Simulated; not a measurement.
# Cd2SeS: short molecular dynamics of a 4-atom cell

How do the atoms of Cd2SeS (ordering on zincblende) move when started on their sites? Runs: r2SCAN, 20 steps of 3 fs at constant energy, with velocities drawn for 200 K; PBE, 40 steps of 2 fs under a Nosé-Hoover thermostat at 100 K. The cell is a 1×1×1 supercell of the structure relaxed with r2SCAN.

Method: DFT, plane waves, PAW, no spin polarisation.

## (1) Starting point

The cell holds 4 atoms (Cd2SSe): a = 7.362 Å, b = 7.362 Å, c = 7.362 Å, α = 33.51°, β = 33.51°, γ = 33.51°.

Coordinates:

```xyz
4
Lattice="2.1226 1.2255 6.9424 -2.1226 1.2255 6.9424 0.0000 -2.4510 6.9424" Properties=species:S:1:pos:R:3 pbc="T T T"
S     0.0000    0.0000   -0.0143
Se    0.0000    0.0000   10.4315
Cd    0.0000    0.0000   13.0874
Cd    0.0000    0.0000    2.5293
```

## (2) Run 1: r2SCAN

The input, input.yaml:

```yaml
crystal:
  lattice:
    - [2.1225876971, 1.2254765783, 6.9423767786]
    - [-2.1225876971, 1.2254765783, 6.9423767786]
    - [0.0, -2.4509531567, 6.9423767786]
  atoms:
    - { symbol: S, position: [-0.0006849229, -0.0006849229, -0.0006849229] }
    - { symbol: Se, position: [0.5008635071, 0.5008635071, 0.5008635071] }
    - { symbol: Cd, position: [0.6283811693, 0.6283811693, 0.6283811693] }
    - { symbol: Cd, position: [0.1214402467, 0.1214402467, 0.1214402467] }
kpoints:
  mp_grid: { grid: [4, 4, 4] }
hamiltonian:
  xc: r2scan
scf:
  occupations: { method: fermi_dirac, width: 0.02 }
md:
  ensemble: nve
  temperature: 200
  timestep: 3.0
  n_steps: 20
  initial_velocities: maxwell_boltzmann
  seed: 5869
```

Run with:

```sh
$ dft run input.yaml --threads 4 --pin off --max-ram 3686MiB --backend cpu --events-out ev --progress --plain --runs-dir out
```

What it wrote, cut to the lines that bear on the results:

```text
Warning: md: disabling space-group detection — thermal motion breaks the input geometry's symmetry, so no spatial operation reduces the k-mesh or symmetrises the density; time reversal is kept, so that k and −k are solved as one point where they differ and the mesh holds both, and exact [...]
Warning: RAYON_NUM_THREADS=4 ignored (pool sized by the plan → 4); use --threads N
[...]
Pseudopotentials: kind: paw
Pseudopotential: S, paw, valence charge 6, recommended cutoff 500 eV (meta_gga), S.paw
Pseudopotential: Se, paw, valence charge 16, recommended cutoff 500 eV (meta_gga), Se.paw
Pseudopotential: Cd, paw, valence charge 20, recommended cutoff 500 eV (meta_gga), Cd.paw
Functional definition: r2SCAN
[...]
Crystal: 4 atoms, lattice volume = 108.350 Å³
Basis set: ecut = 500 eV, 2755 PW (Γ), FFT grids on a1−a3, a2−a3, a3, exchange–correlation on 128×128×216 points (64 copies of the dense FFT grid, shifted against one another)
Bands: 38, of which v1, the nominal top of the filled ones, is band 31 counted from 1 (30 counted from 0)
Symmetry: 1 space group operations
k-points: 36 of 64 (time reversal used)
[...]
SCF iter   1: F=—  HF=-22923.362132 eV  |F-HF|=—  |Δ(HF+E_count)|=         —  Δρ=5.79e-3  dr2=2.41e-2  dr2_τ=3.15e-2  ethr=1.77e-3  ⟨swp⟩=6.6  Hψ=5393  notcnv=0
[...]
md step     0: t =     0.00 fs  T =   200.0 K  F+E_penalty+E_count = -22923.38146679 eV  E_kin = 0.077556 eV  conserved = -22923.30391079 eV  (8 SCF iters)
[...]
md step     4: t =    12.00 fs  T =   177.6 K  F+E_penalty+E_count = -22923.37275338 eV  E_kin = 0.068872 eV  conserved = -22923.30388102 eV  (7 SCF iters)
[...]
md step     5: t =    15.00 fs  T =   166.9 K  F+E_penalty+E_count = -22923.36857535 eV  E_kin = 0.064705 eV  conserved = -22923.30387054 eV  (3 SCF iters)
SCF iter   1: F=—  HF=-22923.363890 eV  |F-HF|=—  |Δ(HF+E_count)|=         —  Δρ=1.11e-5  dr2=5.81e-8  dr2_τ=2.40e-7  ethr=5.36e-10  ⟨swp⟩=2.8  Hψ=3558  notcnv=0  defer=35
[...]
```

## (3) The log goes on: nve at 200 K

The log, continued, cut to the lines that bear on the results:

```text
[...]
SCF iter   2: F=—  HF=-22923.363890 eV  |F-HF|=—  |Δ(HF+E_count)|=   1.50e-7  Δρ=3.53e-6  dr2=6.57e-9  dr2_τ=2.13e-10  ethr=9.38e-11  ⟨swp⟩=2.0  Hψ=2654  notcnv=0  defer=35
[...]
md step     6: t =    18.00 fs  T =   154.8 K  F+E_penalty+E_count = -22923.36389014 eV  E_kin = 0.060030 eV  conserved = -22923.30385965 eV  (3 SCF iters)
[...]
md step     9: t =    27.00 fs  T =   115.2 K  F+E_penalty+E_count = -22923.34848205 eV  E_kin = 0.044655 eV  conserved = -22923.30382716 eV  (2 SCF iters)
[...]
md step    12: t =    36.00 fs  T =    79.1 K  F+E_penalty+E_count = -22923.33445789 eV  E_kin = 0.030656 eV  conserved = -22923.30380199 eV  (2 SCF iters)
[...]
md step    15: t =    45.00 fs  T =    55.5 K  F+E_penalty+E_count = -22923.32531005 eV  E_kin = 0.021521 eV  conserved = -22923.30378935 eV  (3 SCF iters)
[...]
md step    20: t =    60.00 fs  T =    54.2 K  F+E_penalty+E_count = -22923.32483223 eV  E_kin = 0.021034 eV  conserved = -22923.30379828 eV  (7 SCF iters)
[...]
SCF iter   2: F=-22923.324832 eV  HF=-22923.324832 eV  |F-HF|=1.16e-10  |Δ(HF+E_count)|=  5.24e-10  Δρ=9.95e-7  dr2=1.29e-9  dr2_τ=8.00e-11  ethr=5.73e-12  ⟨swp⟩=3.0  Hψ=3740  notcnv=0
[...]
SCF converged after 2 iterations
Free energy (F): -22923.324832 eV
[...]
E sigma→0 (E₀):  -22923.324832 eV
Fermi energy:    7.312821 eV
[...]
--- Forces (eV/Å), atoms counted from 1 ---
  atom   1  S     -0.01219199     0.03186121     0.10261953
  atom   2  Se     0.01083950     0.22379547     0.58856766
  atom   3  Cd     0.07775449    -0.02772410    -0.51870079
  atom   4  Cd    -0.07640067    -0.22792514    -0.17248616
[...]
--- MD trajectory: 20 steps, t = 0.0 → 60.0 fs ---
  final state: T = 54.2 K   F+E_penalty+E_count = -22923.32483223 eV   E_kin = 0.021034 eV
  conserved energy: peak-to-peak 1.224e-4 eV (3.060e-5 eV/atom) over 60.0 fs
```

Run time: 2.1 min. Hardware: 4 threads of an Arm CPU, shared host; peak memory 0.74 GiB.

## (4) The trajectory

The trajectory, step by step (energies from step 0); msd is the mean square displacement from the start, the centre of mass held:

| time (fs) | T (K) | potential energy change (meV/atom) | total energy change (meV/atom) | msd Se (Å²) | msd Cd (Å²) | msd S (Å²) |
| --- | --- | --- | --- | --- | --- | --- |
| 0.0 | 200 | 0.0 | 0.00 | 0.000 | 0.000 | 0.000 |
| 3.0 | 198 | 0.2 | 0.00 | 0.000 | 0.000 | 0.000 |
| 6.0 | 194 | 0.6 | 0.00 | 0.000 | 0.000 | 0.000 |
| 9.0 | 187 | 1.3 | 0.00 | 0.001 | 0.000 | 0.000 |
| 12.0 | 178 | 2.2 | 0.01 | 0.001 | 0.000 | 0.000 |
| 15.0 | 167 | 3.2 | 0.01 | 0.002 | 0.001 | 0.001 |
| 18.0 | 155 | 4.4 | 0.01 | 0.002 | 0.001 | 0.001 |
| 21.0 | 142 | 5.7 | 0.02 | 0.003 | 0.001 | 0.001 |
| 24.0 | 129 | 6.9 | 0.02 | 0.004 | 0.002 | 0.001 |
| 27.0 | 115 | 8.2 | 0.02 | 0.004 | 0.002 | 0.002 |
| 30.0 | 102 | 9.5 | 0.02 | 0.005 | 0.003 | 0.002 |
| 33.0 | 90 | 10.7 | 0.03 | 0.006 | 0.003 | 0.002 |
| 36.0 | 79 | 11.8 | 0.03 | 0.007 | 0.004 | 0.003 |
| 39.0 | 69 | 12.7 | 0.03 | 0.007 | 0.004 | 0.003 |
| 42.0 | 62 | 13.4 | 0.03 | 0.008 | 0.005 | 0.003 |
| 45.0 | 55 | 14.0 | 0.03 | 0.008 | 0.005 | 0.004 |
| 48.0 | 51 | 14.4 | 0.03 | 0.008 | 0.005 | 0.004 |
| 51.0 | 49 | 14.6 | 0.03 | 0.009 | 0.006 | 0.004 |
| 54.0 | 49 | 14.7 | 0.03 | 0.009 | 0.006 | 0.004 |
| 57.0 | 51 | 14.5 | 0.03 | 0.009 | 0.007 | 0.005 |
| 60.0 | 54 | 14.2 | 0.03 | 0.009 | 0.007 | 0.005 |

time (fs), T (K) and a bar:
```
      0.0        200 ##############################
      3.0        198 ##############################
      6.0        194 #############################
      9.0        187 ###########################
     12.0        178 ##########################
     15.0        167 #######################
     18.0        155 #####################
     21.0        142 ##################
     24.0        129 ################
     27.0        115 #############
     30.0        102 ###########
     33.0         90 ########
     36.0         79 ######
     39.0         69 ####
     42.0         62 ##
     45.0         55 #
     48.0         51 
     51.0         49 
     54.0         49 
     57.0         51 
     60.0         54 #
```

## (5) Frames from the trajectory

Extended XYZ, with forces in eV/Å:

```xyz
4
Lattice="2.123 1.225 6.942 -2.123 1.225 6.942 0.000 -2.451 6.942" Properties=species:S:1:pos:R:3:forces:R:3 pbc="T T T" time_fs=6.0 T=194 dE=0.0025
S    -0.005   -0.004   -0.023   -0.010    0.012    0.047
Se    0.004   -0.004   10.416    0.007    0.047    0.136
Cd   -0.008   -0.001   13.098    0.014   -0.013   -0.124
Cd    0.006    0.005    2.532   -0.011   -0.047   -0.059
4
Lattice="2.123 1.225 6.942 -2.123 1.225 6.942 0.000 -2.451 6.942" Properties=species:S:1:pos:R:3:forces:R:3 pbc="T T T" time_fs=15.0 T=167 dE=0.0129
S    -0.012   -0.009   -0.035   -0.025    0.030    0.096
Se    0.010   -0.010   10.394    0.016    0.123    0.296
Cd   -0.020   -0.002   13.114    0.037   -0.032   -0.264
Cd    0.016    0.012    2.535   -0.028   -0.121   -0.129
4
Lattice="2.123 1.225 6.942 -2.123 1.225 6.942 0.000 -2.451 6.942" Properties=species:S:1:pos:R:3:forces:R:3 pbc="T T T" time_fs=24.0 T=129 dE=0.0278
S    -0.019   -0.013   -0.044   -0.036    0.045    0.130
Se    0.016   -0.015   10.376    0.022    0.193    0.420
Cd   -0.031   -0.004   13.128    0.058   -0.047   -0.368
Cd    0.025    0.018    2.537   -0.044   -0.191   -0.182
4
Lattice="2.123 1.225 6.942 -2.123 1.225 6.942 0.000 -2.451 6.942" Properties=species:S:1:pos:R:3:forces:R:3 pbc="T T T" time_fs=30.0 T=102 dE=0.0380
S    -0.025   -0.016   -0.049   -0.041    0.052    0.142
Se    0.021   -0.017   10.365    0.025    0.232    0.484
Cd   -0.039   -0.005   13.136    0.070   -0.054   -0.420
Cd    0.031    0.022    2.537   -0.054   -0.230   -0.206
4
Lattice="2.123 1.225 6.942 -2.123 1.225 6.942 0.000 -2.451 6.942" Properties=species:S:1:pos:R:3:forces:R:3 pbc="T T T" time_fs=36.0 T=79 dE=0.0470
S    -0.031   -0.018   -0.052   -0.042    0.055    0.147
Se    0.025   -0.018   10.357    0.025    0.259    0.533
Cd   -0.046   -0.007   13.142    0.078   -0.057   -0.460
Cd    0.037    0.024    2.538   -0.062   -0.258   -0.220
4
Lattice="2.123 1.225 6.942 -2.123 1.225 6.942 0.000 -2.451 6.942" Properties=species:S:1:pos:R:3:forces:R:3 pbc="T T T" time_fs=45.0 T=55 dE=0.0562
S    -0.041   -0.019   -0.053   -0.037    0.053    0.142
Se    0.032   -0.018   10.349    0.023    0.274    0.579
Cd   -0.057   -0.009   13.149    0.085   -0.053   -0.500
Cd    0.046    0.027    2.536   -0.071   -0.274   -0.221
4
Lattice="2.123 1.225 6.942 -2.123 1.225 6.942 0.000 -2.451 6.942" Properties=species:S:1:pos:R:3:forces:R:3 pbc="T T T" time_fs=54.0 T=49 dE=0.0587
S    -0.052   -0.020   -0.052   -0.024    0.042    0.122
Se    0.039   -0.014   10.347    0.017    0.255    0.595
Cd   -0.066   -0.012   13.153    0.083   -0.040   -0.518
Cd    0.054    0.028    2.534   -0.076   -0.257   -0.199
4
Lattice="2.123 1.225 6.942 -2.123 1.225 6.942 0.000 -2.451 6.942" Properties=species:S:1:pos:R:3:forces:R:3 pbc="T T T" time_fs=60.0 T=54 dE=0.0566
S    -0.059   -0.020   -0.049   -0.012    0.032    0.103
Se    0.044   -0.011   10.349    0.011    0.224    0.589
Cd   -0.073   -0.014   13.153    0.078   -0.028   -0.519
Cd    0.059    0.027    2.531   -0.076   -0.228   -0.172
```

## (6) Run 2: PBE

Edit input.yaml of step 2 so:

```diff
@@ -13,3 +13,3 @@
 hamiltonian:
-  xc: r2scan
+  xc: pbe
 scf:
@@ -17,7 +17,7 @@
 md:
-  ensemble: nve
-  temperature: 200
-  timestep: 3.0
-  n_steps: 20
+  ensemble: nvt_nose_hoover
+  temperature: 100
+  timestep: 2.0
+  n_steps: 40
   initial_velocities: maxwell_boltzmann
-  seed: 5869
+  seed: 3656
```

Run with:

```sh
$ dft run input.yaml --threads 4 --pin off --max-ram 3686MiB --backend cpu --events-out ev --progress --plain --runs-dir out
```

What it wrote, cut to the lines that bear on the results:

```text
Warning: md: disabling space-group detection — thermal motion breaks the input geometry's symmetry, so no spatial operation reduces the k-mesh or symmetrises the density; time reversal is kept, so that k and −k are solved as one point where they differ and the mesh holds both, and exact [...]
Warning: RAYON_NUM_THREADS=4 ignored (pool sized by the plan → 4); use --threads N
[...]
Pseudopotentials: kind: paw
Pseudopotential: S, paw, valence charge 6, recommended cutoff 420 eV (normal), S.paw
Pseudopotential: Se, paw, valence charge 16, recommended cutoff 420 eV (normal), Se.paw
Pseudopotential: Cd, paw, valence charge 20, recommended cutoff 420 eV (normal), Cd.paw
Functional definition: PBE
[...]
Crystal: 4 atoms, lattice volume = 108.350 Å³
Basis set: ecut = 420 eV, 2123 PW (Γ), FFT grids on a1−a3, a2−a3, a3, exchange–correlation on 60×60×100 points (8 copies of the dense FFT grid, shifted against one another)
Bands: 38, of which v1, the nominal top of the filled ones, is band 31 counted from 1 (30 counted from 0)
[...]
md step    20: t =    40.00 fs  T =    15.1 K  F+E_penalty+E_count = -22882.50644851 eV  E_kin = 0.005873 eV  conserved = -22882.50105485 eV  (5 SCF iters)
[...]
md step    30: t =    60.00 fs  T =    40.5 K  F+E_penalty+E_count = -22882.51533659 eV  E_kin = 0.015713 eV  conserved = -22882.50107012 eV  (6 SCF iters)
[...]
md step    39: t =    78.00 fs  T =    88.3 K  F+E_penalty+E_count = -22882.53009188 eV  E_kin = 0.034247 eV  conserved = -22882.50109045 eV  (3 SCF iters)
[...]
md step    40: t =    80.00 fs  T =    91.7 K  F+E_penalty+E_count = -22882.53077449 eV  E_kin = 0.035562 eV  conserved = -22882.50109111 eV  (6 SCF iters)
SCF converged after 6 iterations
Free energy (F): -22882.530774 eV
[...]
E sigma→0 (E₀):  -22882.530774 eV
Fermi energy:    7.339301 eV
[...]
--- Forces (eV/Å), atoms counted from 1 ---
  atom   1  S      0.00060161    -0.05484581     0.10123299
  atom   2  Se     0.03840408    -0.12263042     0.12482580
  atom   3  Cd    -0.02795263     0.07333760     0.04706585
  atom   4  Cd    -0.01105044     0.10413605    -0.27311335
[...]
--- MD trajectory: 40 steps, t = 0.0 → 80.0 fs ---
  final state: T = 91.7 K   F+E_penalty+E_count = -22882.53077449 eV   E_kin = 0.035562 eV
  conserved energy: peak-to-peak 4.419e-5 eV (1.105e-5 eV/atom) over 80.0 fs
```

Run time: 72 s. Hardware: 4 threads of an Arm CPU, shared host; peak memory 0.52 GiB.

## (7) The trajectory

The trajectory, every 3 steps (energies from step 0); msd is the mean square displacement from the start, the centre of mass held:

| time (fs) | T (K) | potential energy change (meV/atom) | conserved energy change (meV/atom) | msd Se (Å²) | msd S (Å²) | msd Cd (Å²) |
| --- | --- | --- | --- | --- | --- | --- |
| 0.0 | 100 | 0.0 | 0.00 | 0.000 | 0.000 | 0.000 |
| 6.0 | 95 | 0.5 | 0.00 | 0.000 | 0.000 | 0.000 |
| 12.0 | 83 | 1.7 | 0.00 | 0.001 | 0.001 | 0.000 |
| 18.0 | 66 | 3.4 | 0.00 | 0.001 | 0.002 | 0.000 |
| 24.0 | 47 | 5.2 | 0.01 | 0.002 | 0.003 | 0.000 |
| 30.0 | 31 | 6.8 | 0.01 | 0.003 | 0.003 | 0.001 |
| 36.0 | 19 | 7.9 | 0.01 | 0.004 | 0.004 | 0.001 |
| 42.0 | 14 | 8.4 | 0.01 | 0.004 | 0.004 | 0.001 |
| 48.0 | 17 | 8.2 | 0.01 | 0.004 | 0.003 | 0.001 |
| 54.0 | 26 | 7.4 | 0.01 | 0.004 | 0.002 | 0.001 |
| 60.0 | 41 | 6.1 | 0.01 | 0.004 | 0.002 | 0.001 |
| 66.0 | 58 | 4.7 | 0.01 | 0.003 | 0.001 | 0.002 |
| 72.0 | 75 | 3.4 | 0.00 | 0.003 | 0.001 | 0.002 |
| 78.0 | 88 | 2.4 | 0.00 | 0.002 | 0.001 | 0.002 |
| 80.0 | 92 | 2.3 | 0.00 | 0.002 | 0.001 | 0.002 |

time (fs), T (K) and a bar:
```
      0.0        100 ##############################
      4.0         98 #############################
      6.0         95 ############################
     10.0         87 ##########################
     14.0         77 ######################
     18.0         66 ##################
     20.0         59 ################
     24.0         47 ############
     28.0         36 ########
     32.0         26 ####
     34.0         22 ###
     38.0         17 #
     42.0         14 
     46.0         15 
     48.0         17 #
     52.0         22 ###
     56.0         30 ######
     60.0         41 #########
     62.0         46 ###########
     66.0         58 ###############
     70.0         69 ###################
     74.0         80 #######################
     76.0         84 ########################
     80.0         92 ###########################
```

## (8) Frames from the trajectory

Positions (Å) and forces (eV/Å):

```xyz
4
Lattice="2.123 1.225 6.942 -2.123 1.225 6.942 0.000 -2.451 6.942" Properties=species:S:1:pos:R:3:forces:R:3 pbc="T T T" time_fs=10.0 T=87 dE=0.0049
S    -0.011   -0.019   -0.003    0.080    0.097   -0.077
Se   -0.005    0.014   10.416    0.012   -0.112    0.166
Cd    0.008    0.000   13.087   -0.076   -0.079   -0.033
Cd   -0.002   -0.005    2.537   -0.016    0.094   -0.057
4
Lattice="2.123 1.225 6.942 -2.123 1.225 6.942 0.000 -2.451 6.942" Properties=species:S:1:pos:R:3:forces:R:3 pbc="T T T" time_fs=20.0 T=59 dE=0.0158
S    -0.020   -0.034    0.005    0.137    0.175   -0.134
Se   -0.010    0.026   10.403    0.028   -0.214    0.287
Cd    0.016    0.000   13.087   -0.132   -0.141   -0.059
Cd   -0.004   -0.009    2.544   -0.033    0.180   -0.094
4
Lattice="2.123 1.225 6.942 -2.123 1.225 6.942 0.000 -2.451 6.942" Properties=species:S:1:pos:R:3:forces:R:3 pbc="T T T" time_fs=30.0 T=31 dE=0.0272
S    -0.025   -0.045    0.010    0.172    0.221   -0.161
Se   -0.014    0.036   10.394    0.043   -0.291    0.372
Cd    0.023   -0.001   13.086   -0.167   -0.176   -0.075
Cd   -0.006   -0.012    2.550   -0.048    0.246   -0.136
4
Lattice="2.123 1.225 6.942 -2.123 1.225 6.942 0.000 -2.451 6.942" Properties=species:S:1:pos:R:3:forces:R:3 pbc="T T T" time_fs=40.0 T=15 dE=0.0334
S    -0.025   -0.049    0.010    0.187    0.229   -0.153
Se   -0.018    0.043   10.388    0.056   -0.335    0.412
Cd    0.029   -0.004   13.085   -0.184   -0.178   -0.078
Cd   -0.009   -0.012    2.555   -0.058    0.285   -0.181
4
Lattice="2.123 1.225 6.942 -2.123 1.225 6.942 0.000 -2.451 6.942" Properties=species:S:1:pos:R:3:forces:R:3 pbc="T T T" time_fs=50.0 T=19 dE=0.0321
S    -0.019   -0.046    0.005    0.181    0.198   -0.115
Se   -0.021    0.045   10.388    0.061   -0.340    0.404
Cd    0.032   -0.009   13.083   -0.182   -0.147   -0.065
Cd   -0.012   -0.010    2.559   -0.060    0.289   -0.224
4
Lattice="2.123 1.225 6.942 -2.123 1.225 6.942 0.000 -2.451 6.942" Properties=species:S:1:pos:R:3:forces:R:3 pbc="T T T" time_fs=60.0 T=41 dE=0.0245
S    -0.008   -0.038   -0.003    0.151    0.133   -0.053
Se   -0.024    0.044   10.393    0.059   -0.303    0.348
Cd    0.035   -0.014   13.080   -0.159   -0.089   -0.038
Cd   -0.016   -0.006    2.560   -0.051    0.258   -0.258
4
Lattice="2.123 1.225 6.942 -2.123 1.225 6.942 0.000 -2.451 6.942" Properties=species:S:1:pos:R:3:forces:R:3 pbc="T T T" time_fs=70.0 T=69 dE=0.0151
S     0.009   -0.025   -0.013    0.091    0.045    0.023
Se   -0.026    0.038   10.402    0.050   -0.228    0.252
Cd    0.036   -0.021   13.077   -0.108   -0.011    0.001
Cd   -0.021    0.001    2.560   -0.034    0.194   -0.276
4
Lattice="2.123 1.225 6.942 -2.123 1.225 6.942 0.000 -2.451 6.942" Properties=species:S:1:pos:R:3:forces:R:3 pbc="T T T" time_fs=80.0 T=92 dE=0.0091
S     0.029   -0.010   -0.023    0.001   -0.055    0.101
Se   -0.027    0.030   10.415    0.038   -0.123    0.125
Cd    0.036   -0.028   13.074   -0.028    0.073    0.047
Cd   -0.026    0.010    2.557   -0.011    0.104   -0.273
```

## (9) What came out

```
                                     quantity                                    value
                                run 1: length                         20 steps of 3 fs
      run 1: temperature, first and last step                             200 and 54 K
              run 1: temperature, second half              mean 65 K, from 49 to 102 K
         run 1: potential energy, second half  +13 meV/atom from this run's first step
    run 1: largest change of the total energy                            0.03 meV/atom
 run 1: mean square displacement, second half           Se 0.008, Cd 0.005, S 0.004 Å²
                                run 2: length                         40 steps of 2 fs
      run 2: temperature, first and last step                             100 and 92 K
              run 2: temperature, second half               mean 46 K, from 14 to 92 K
         run 2: potential energy, second half   +6 meV/atom from this run's first step
run 2: largest change of the conserved energy                            0.01 meV/atom
 run 2: mean square displacement, second half           Se 0.004, S 0.002, Cd 0.001 Å²
```

In words: Run 1: The temperature starts at 200 K and averages 65 K in the second half, where it ranges from 49 to 102 K. The total energy strays from its start by at most 0.03 meV/atom, 0.3 % of the mean kinetic energy, so a step of 3 fs is short enough over this time. No atom gets farther than 0.10 Å from its start, with the drift of the whole removed, against a typical distance of 2.6 Å between sites at the start. Run 2: Against a set 100 K the second half averages 46 K, going from 15 to 92 K over that half; 6 meV/atom has gone into potential energy, and a thermostat that acts over some 100 fs has not made it up in 80 fs. The conserved energy strays from its start by at most 0.01 meV/atom, 0.2 % of the mean kinetic energy, which is good for a step of 2 fs. The farthest move is 0.07 Å, against a mean nearest distance of 2.6 Å at the start: no atom has changed site so far. Averages from a run of 80 fs with 4 atoms are rough.
